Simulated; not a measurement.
input.yaml

```yaml
crystal:
  lattice:
    - [3.484153664, 0.0, 0.0]
    - [-1.742076832, 3.0173655837, 0.0]
    - [0.0, 0.0, 5.5867162136]
  atoms:
    - { symbol: Gd, position: [0.3333333333, 0.6666666667, 0.25], spin: 7.214 }
    - { symbol: Gd, position: [0.6666666667, 0.3333333333, 0.75], spin: 7.214 }
hamiltonian:
  xc: lda
  pseudopotentials:
    kind: paw
    paw:
      Gd: "pseudopotentials/Gd.paw"
basis:
  ecutwfc: 420
  fft_grid_basis: typed
kpoints:
  mp_grid: { grid: [10, 10, 6], shift: [0, 0, 0] }
magnetization:
  spin_polarized: true
scf:
  occupations: { method: gaussian, width: 0.03 }
  lower_state_search: "off"
output:
  stress: true
```

and its output:

```
Warning: the record states the generating functional pbe (its physics header spells it `PBE`), which answers neither for hamiltonian.xc's functional nor for the lda family's — results may be inconsistent (PPs are generated against a specific XC)
Engine: dft, aarch64-unknown-linux-gnu
Pseudopotentials: kind: paw
Pseudopotential: Gd, paw, valence charge 18, recommended cutoff 420 eV (normal) 
Functional definition: SPW92
  exchange = slater_x
  correlation = pw_c
Crystal: 2 atoms, lattice volume = 58.733 Å³
Basis set: ecut = 420 eV, 1117 PW (Γ)
Bands: 31, of which v1, the nominal top of the filled ones, is band 18 counted from 1 (17 counted from 0)
Symmetry: 24 space group operations
Space group: P63/mmc (ITA 194), of the structure as read, at distance tolerance 3.9e-5 Å
Magnetic group: BNS 194.263 (UNI 1493), of the structure as read, at distance tolerance 3.9e-5 Å
k-points: 56 of 600
Non-local potential: Gd, projectors of the file, l = 0: 3, l = 1: 2, l = 2: 2, l = 3: 3
PAW form: soft (Blöchl's): semilocal exchange-correlation on the pseudo side does not see the compensation charge
PAW frozen core: Gd, regenerated for the run's functional, and the local potential with it (the file was generated under x = pbe(κ = 0.804, μ = 0.2195149727645171), c = pbe(β = 0.06672455060314922))
PAW one-centre angular grid: Gd, 590 points (default); XC on 64 Gauss nodes
Initial density: superposition of atomic densities (chi_scale 0.1, normalization cell)
Starting moments: Σ|m| = 14.428 μB on 2 of 2 sites
Initial wavefunctions: pseudopotential atomic-orbital guess
Functional: x = slater, c = lda
SCF iter   1: F=—  HF=-18249.312025 eV  |F-HF|=—  |Δ(HF+E_count)|=         —  Δρ=3.05e-1 (↑2.35e-1 ↓3.05e-1)  dr2=2.85e0  dr2_m=3.92e1  M=15.883 μB ∫|m|=15.883 μB  β_m=1.00  ethr=3.10e-3  ⟨swp⟩=5.9  Hψ=12118  notcnv=0
spin=Collinear: Kerker preconditioning applied to the charge; magnetization (m = ρ↑ − ρ↓) channel mixes plain (no charge-response kernel on spin).
SCF iter   2: F=—  HF=-18242.953805 eV  |F-HF|=—  |Δ(HF+E_count)|=    6.36e0  Δρ=1.24e-2 (↑1.24e-2 ↓9.00e-3)  dr2=2.06e-2  dr2_m=5.67e-2  M=14.921 μB ∫|m|=14.921 μB  β_m=0.30  ethr=3.10e-3  ⟨swp⟩=2.7  Hψ=8639  notcnv=0  defer=156
SCF iter   3: F=—  HF=-18248.693361 eV  |F-HF|=—  |Δ(HF+E_count)|=    5.74e0  Δρ=3.38e-2 (↑6.03e-3 ↓3.38e-2)  dr2=7.17e-1  dr2_m=1.45e-1  M=15.408 μB ∫|m|=15.408 μB  β_m=1.00  ethr=5.73e-5  ⟨swp⟩=3.8  Hψ=9160  notcnv=0  defer=169
SCF iter   4: F=—  HF=-18251.258328 eV  |F-HF|=—  |Δ(HF+E_count)|=    2.56e0  Δρ=1.14e-1 (↑2.51e-2 ↓1.14e-1)  dr2=8.05e0  dr2_m=1.41e0  M=13.407 μB ∫|m|=13.407 μB  β_m=0.19  ethr=5.73e-5  ⟨swp⟩=4.9  Hψ=11735  notcnv=0  defer=169
Mixer restart at iter 4: flushing history
SCF iter   5: F=—  HF=-18252.056647 eV  |F-HF|=—  |Δ(HF+E_count)|=   7.98e-1  Δρ=2.17e-2 (↑1.17e-2 ↓2.17e-2)  dr2=6.90e-2  dr2_m=1.44e-1  M=15.146 μB ∫|m|=15.146 μB  β_m=1.00  ethr=5.73e-5  ⟨swp⟩=4.4  Hψ=11921  notcnv=0  defer=185
SCF iter   6: F=—  HF=-18252.545878 eV  |F-HF|=—  |Δ(HF+E_count)|=   4.89e-1  Δρ=1.20e-2 (↑3.98e-3 ↓1.20e-2)  dr2=9.94e-2  dr2_m=1.39e-2  M=14.882 μB ∫|m|=14.882 μB  β_m=0.30  ethr=5.73e-5  ⟨swp⟩=3.3  Hψ=9852  notcnv=0  defer=168
SCF iter   7: F=—  HF=-18253.251733 eV  |F-HF|=—  |Δ(HF+E_count)|=   7.06e-1  Δρ=4.97e-2 (↑1.16e-2 ↓4.97e-2)  dr2=1.51e0  dr2_m=2.83e-1  M=14.072 μB ∫|m|=14.072 μB  β_m=0.30  ethr=5.73e-5  ⟨swp⟩=3.0  Hψ=8380  notcnv=0  defer=172
SCF iter   8: F=—  HF=-18253.405911 eV  |F-HF|=—  |Δ(HF+E_count)|=   1.54e-1  Δρ=1.26e-2 (↑1.26e-2 ↓1.25e-2)  dr2=4.91e-4  dr2_m=8.50e-2  M=14.839 μB ∫|m|=14.839 μB  β_m=1.00  ethr=5.73e-5  ⟨swp⟩=3.4  Hψ=8033  notcnv=0  defer=172
SCF iter   9: F=—  HF=-18253.462431 eV  |F-HF|=—  |Δ(HF+E_count)|=   5.65e-2  Δρ=1.42e-3 (↑6.87e-4 ↓1.42e-3)  dr2=3.25e-4  dr2_m=5.04e-4  M=14.852 μB ∫|m|=14.852 μB  β_m=1.00  ethr=1.36e-6  ⟨swp⟩=2.5  Hψ=7647  notcnv=0  defer=174
SCF iter  10: F=—  HF=-18253.553751 eV  |F-HF|=—  |Δ(HF+E_count)|=   9.13e-2  Δρ=2.89e-3 (↑6.26e-4 ↓2.89e-3)  dr2=3.73e-3  dr2_m=1.15e-3  M=14.909 μB ∫|m|=14.909 μB  β_m=1.00  ethr=9.03e-7  ⟨swp⟩=2.0  Hψ=6334  notcnv=0  defer=174
SCF iter  11: F=—  HF=-18253.599860 eV  |F-HF|=—  |Δ(HF+E_count)|=   4.61e-2  Δρ=3.07e-3 (↑1.48e-3 ↓3.07e-3)  dr2=9.15e-3  dr2_m=4.83e-4  M=14.958 μB ∫|m|=14.958 μB  β_m=1.00  ethr=9.03e-7  ⟨swp⟩=2.0  Hψ=6243  notcnv=0  defer=174
SCF iter  12: F=—  HF=-18253.624226 eV  |F-HF|=—  |Δ(HF+E_count)|=   2.44e-2  Δρ=2.08e-3 (↑1.80e-3 ↓2.08e-3)  dr2=7.21e-3  dr2_m=3.09e-5  M=14.973 μB ∫|m|=14.973 μB  β_m=0.30  ethr=9.03e-7  ⟨swp⟩=2.2  Hψ=6161  notcnv=0  defer=174
Mixer restart at iter 12: flushing history
spin-set hold released at iteration 12 (site moments contracting): the magnetisation degrees of freedom join the quasi-Newton model from the next iteration; the mixer history was flushed
SCF iter  13: F=—  HF=-18253.638060 eV  |F-HF|=—  |Δ(HF+E_count)|=   1.38e-2  Δρ=9.24e-4 (↑9.24e-4 ↓5.42e-4)  dr2=1.06e-3  dr2_m=2.89e-5  M=14.959 μB ∫|m|=14.959 μB  β_m=0.63  ethr=9.03e-7  ⟨swp⟩=2.0  Hψ=6322  notcnv=0  defer=174
SCF iter  14: F=—  HF=-18253.657260 eV  |F-HF|=—  |Δ(HF+E_count)|=   1.92e-2  Δρ=3.69e-3 (↑1.72e-3 ↓3.69e-3)  dr2=1.38e-2  dr2_m=6.63e-4  M=14.990 μB ∫|m|=14.990 μB  β_m=0.48  ethr=9.03e-7  ⟨swp⟩=3.2  Hψ=8469  notcnv=0  defer=174
SCF iter  15: F=—  HF=-18253.652300 eV  |F-HF|=—  |Δ(HF+E_count)|=   4.96e-3  Δρ=3.13e-4 (↑1.48e-4 ↓3.13e-4)  dr2=1.30e-4  dr2_m=6.56e-6  M=14.963 μB ∫|m|=14.963 μB  β_m=0.72  ethr=9.03e-7  ⟨swp⟩=3.1  Hψ=8480  notcnv=0  defer=170
SCF iter  16: F=—  HF=-18253.652262 eV  |F-HF|=—  |Δ(HF+E_count)|=   3.78e-5  Δρ=8.18e-5 (↑6.83e-5 ↓8.18e-5)  dr2=6.87e-6  dr2_m=1.74e-6  M=14.960 μB ∫|m|=14.960 μB  β_m=0.80  ethr=3.61e-7  ⟨swp⟩=2.0  Hψ=5241  notcnv=0  defer=170
SCF iter  17: F=—  HF=-18253.652269 eV  |F-HF|=—  |Δ(HF+E_count)|=   6.80e-6  Δρ=1.00e-4 (↑2.87e-5 ↓1.00e-4)  dr2=3.34e-6  dr2_m=1.45e-6  M=14.958 μB ∫|m|=14.958 μB  β_m=0.90  ethr=1.91e-8  ⟨swp⟩=2.2  Hψ=5240  notcnv=0  defer=170
SCF iter  18: F=—  HF=-18253.652270 eV  |F-HF|=—  |Δ(HF+E_count)|=   1.08e-6  Δρ=5.61e-6 (↑4.68e-6 ↓5.61e-6)  dr2=1.25e-8  dr2_m=1.10e-8  M=14.958 μB ∫|m|=14.958 μB  β_m=0.95  ethr=2.78e-10  ⟨swp⟩=3.7  Hψ=12922  notcnv=0
SCF iter  19: F=-18253.652270 eV  HF=-18253.652270 eV  |F-HF|=8.23e-9  |Δ(HF+E_count)|=   2.69e-8  Δρ=3.84e-6 (↑8.75e-7 ↓3.84e-6)  dr2=1.17e-8  dr2_m=1.47e-9  M=14.958 μB ∫|m|=14.958 μB  ethr=3.48e-11  ⟨swp⟩=3.1  Hψ=7943  notcnv=0
SCF 1 converged in 19 iterations: F = -18253.652270 eV  dr2 = 1.17e-8
SCF converged after 19 iterations
Magnetization: 14.9575 μB (25.4788 up, 10.5212 down)
Absolute magnetization: 14.9575 μB (∫|ρ↑−ρ↓|, with the PAW one-centre terms)
Spin contamination: 0.0118 ħ² per cell (⟨S²⟩ above its minimum at these occupations)
Per-site moments (μB) at R_I (Å): [(7.2501609843076205, 1.4199405099379734), (7.25016098430762, 1.4199405099379734)]
Free energy (F): -18253.652270 eV
Harris-Foulkes:  -18253.652270 eV  (|F-HF|=8.23e-9)
Internal energy: -18253.650193 eV  (E = F + TS)
E sigma→0 (E₀):  -18253.651232 eV
Entropy (-TS):   -0.002076 eV (-1.038 meV/atom)
Fermi energy:    13.655772 eV
--- Per-component energies (eV) ---
  E_band       = -3.592611
  E_kinetic    = 809.504170
  E_local      = -3991.362885  (includes V_loc(G=0)·N_el)
  E_nonlocal   = 594.478395
  E_hartree    = 1654.572280
  E_xc         = -463.004238
  E_vxc        = -505.499170  (∫ρ·V_xc dr)
  E_paw        = -12493.108247  (= ΣΔE_a)
  E_vpaw       = -219.866085  (= ΣTr[D̂ρ^β])
  E_aug_tail   = 0.000000  (compensation charges beyond the density's cutoff)
  E_ewald      = -4367.287735
  E_core_change = 2.558066  (= ΣΔE_core)
  E_smearing   = -0.002076  (= −TS)
  E_closure    = -0.000000  (closes the sum)
  Σ components = -18253.652270   (vs F -18253.652270, Δ=0.00e0)
--- Stress (GPa, compression-positive) ---
        0.045849      -0.000000       0.000000
        0.000000       0.045849       0.000000
        0.000000       0.000000      -0.037559
  P = ⅓ Tr σ = 0.0180 GPa (0.180 kbar)
```

Command:

```sh
dft run input.yaml --threads 2 --pin off --max-ram 5120MiB --backend cpu --events-out ev --progress --plain --runs-dir out
```

On 2 threads of Arm Neoverse V1 (shared host) this took about 11 s of wall time and 21 s of CPU time, with 0.39 GiB at the peak.

Open f shells have many self-consistent states, so the state found may not be the lowest.
